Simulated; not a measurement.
# B started on a Zr site and a Sr vacancy, 3.58 Å apart on the ideal sites in cubic perovskite SrZrO3, 39 atoms, charge 0

All numbers come from an electronic-structure code (PAW, plane waves, no spin–orbit coupling) at the single k point (¼, ¼, ¼) without its symmetry partners. The atoms were relaxed with PBEsol in a fixed cell; other functionals are single points on those atoms unless said otherwise. The valence top and gap of the host come from its small cell on a dense mesh, with the band extrema sought between the mesh points, lined up by the mean potential, PBEsol gap 3.31 eV, r²SCAN gap 3.94 eV.

Relaxed structure:

```
CELL_PARAMETERS angstrom
8.26000 0.00000 0.00000
0.00000 8.26000 0.00000
0.00000 0.00000 8.26000
ATOMIC_POSITIONS crystal
Sr 0.04345 0.06945 0.44863
Sr 0.01882 0.47539 0.03549
Sr 0.02555 0.51896 0.49604
Sr 0.50889 0.96636 0.97977
Sr 0.49826 0.00240 0.50565
Sr 0.49303 0.48886 0.00416
Sr 0.48808 0.48384 0.50427
B 0.31611 0.18182 0.15262
Zr 0.25083 0.24391 0.75831
Zr 0.24633 0.76447 0.24691
Zr 0.24034 0.75385 0.75412
Zr 0.73822 0.25529 0.24938
Zr 0.75133 0.24422 0.75212
Zr 0.75161 0.75165 0.24921
Zr 0.75881 0.74177 0.75170
O 0.24282 0.27400 0.03260
O 0.29096 0.21539 0.52734
O 0.28814 0.72681 0.00223
O 0.20895 0.80868 0.50113
O 0.77380 0.28757 0.00076
O 0.68873 0.24721 0.50204
O 0.70685 0.73543 0.99988
O 0.77600 0.72493 0.49948
O 0.96425 0.31082 0.29344
O 0.99902 0.26391 0.70887
O 0.99691 0.70974 0.22942
O 0.99913 0.69305 0.77530
O 0.47710 0.21214 0.19093
O 0.50049 0.23744 0.80328
O 0.49652 0.79964 0.27626
O 0.49467 0.75825 0.71596
O 0.24807 0.03859 0.21004
O 0.26522 0.99691 0.79277
O 0.28191 0.53587 0.29618
O 0.27297 0.49879 0.73368
O 0.76205 0.00336 0.26850
O 0.73127 0.99259 0.74556
O 0.67960 0.50553 0.25525
O 0.70953 0.49485 0.73833
```

Chemical potentials μ are those of reference phases of the elements at zero temperature by the same functional (the usual solids, diamond for C, grey Sn, and the molecules H2, N2, O2, F2, Cl2, Br2 and S8).

| functional | E(defect) − E(host) − Σ nμ + q·E_VBM (eV) | monopole (eV) | alignment (eV) | formation energy at E_F = VBM (eV) | moment (μB) | wall time, shared host |
| --- | --- | --- | --- | --- | --- | --- |
| PBEsol | 13.71 | 0.00 | 0.00 | 13.71 | 1.0 (absolute 2.9) | 23 s on NVIDIA GB200 (relaxation) |

(1) Estimate the formation energy and moment that r²SCAN gives on these atoms.

r²SCAN one-electron levels near the gap (the ten most localised at most), from the host's valence top:

```tsv
level (eV)	spin	filling	atoms sharing it	element of the atom with most weight
4.20	down	0.00	12.4	spread
4.20	up	0.00	12.5	spread
```

PBEsol tends to spread a hole over several anions where a hybrid would trap it on one, and single points on PBEsol atoms lack that distortion.

All elements are taken at their own reference at once; growth conditions shift these energies, within the limits that competing phases set.

The ideal cubic host may itself distort, and that gain is in these energies.

One k point and a cell of this size can leave errors of several tenths of an eV in such numbers.

Results:

(1) 15.04 eV at E_F = VBM, moment 1.0 (absolute 3.4) μB.
